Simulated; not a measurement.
The calculation used DFT PBE, scalar-relativistic, plane waves, PAW. Settings: cutoff 420 eV, Γ-centred meshes spaced at most about 0.3 Å⁻¹, and about 0.25 Å⁻¹ or finer for metals (2π included), Gaussian smearing. No spin polarisation in the final relaxations.

These are static total energies at zero pressure.

Two relaxed structures of Na₃TlC:

1. Space group P6/mmm (No. 191), hexagonal, a = 6.709 Å, c = 6.677 Å. Na is surrounded by 2 C at 2.49 Å, 1 Na at 3.12 Å, 4 Na at 3.35 Å, 1 Na at 3.55 Å and 4 Tl at 3.70–3.80 Å; around Tl on its first site lie 2 Tl at 3.34 Å and 12 Na at 3.70 Å; around Tl on its second site lie 2 Tl at 3.34 Å and 12 Na at 3.80 Å; around C lie 6 Na at 2.49 Å.

2. Space group P-6m2 (No. 187), hexagonal, a = 5.127 Å, c = 5.418 Å. Na on a site of symmetry 3m is surrounded by 1 Na at 2.42 Å, 1 Na at 3.00 Å, 3 C at 3.20 Å, 3 Na at 3.32 Å and 3 Tl at 3.32 Å; Na on a site of symmetry -6m2 has 2 C at 2.71 Å, 3 Tl at 2.96 Å and 6 Na at 3.32 Å; around Tl lie 3 Na at 2.96 Å and 6 Na at 3.32 Å; C has 2 Na at 2.71 Å and 6 Na at 3.20 Å.

**Question.** Which is lower in energy, and by how much?

**Answer.** Cell 1 is lower, by 0.32 eV/atom. Cell 1 has space group P6/mmm (No. 191), 26.0 Å³/atom and no gap on its mesh; cell 2 has space group P-6m2 (No. 187), 24.7 Å³/atom and no gap. Counting Na or Tl atoms around C (for each partner element, those within 1.25 times its shortest distance or 1.15 times the sum of covalent radii, where it is the nearest in units of that sum or under 1.3; a plus sign parts groups by distance over the sum of covalent radii), cell 1 has C 6 and cell 2 has C 2+6. The lower one is the more open, so pressure narrows the difference. Even the lower one lies +0.82 eV/atom against the reference forms of the elements (uncorrected), so neither is stable at this level. Both come from invented guesses. A third cell relaxed alike, in Pm-3m, lies 61 meV/atom below the lower of the two.

These runs have no spin–orbit coupling, which can matter for Tl. Cells relaxed within their symmetry can be saddle points.

Cost: 3 of the runs behind this (PBE cell relaxation; inputs of 5 to 10 atoms) needed 11 to 95 s of wall time each, on one thread of AMD EPYC 7R13 (Zen 3). Launch command: `dft run input.yaml --threads 1 --pin off --max-ram 2560MiB --backend cpu --events-out ev --progress --plain --runs-dir out`. The hosts were shared, and the program was a development build.
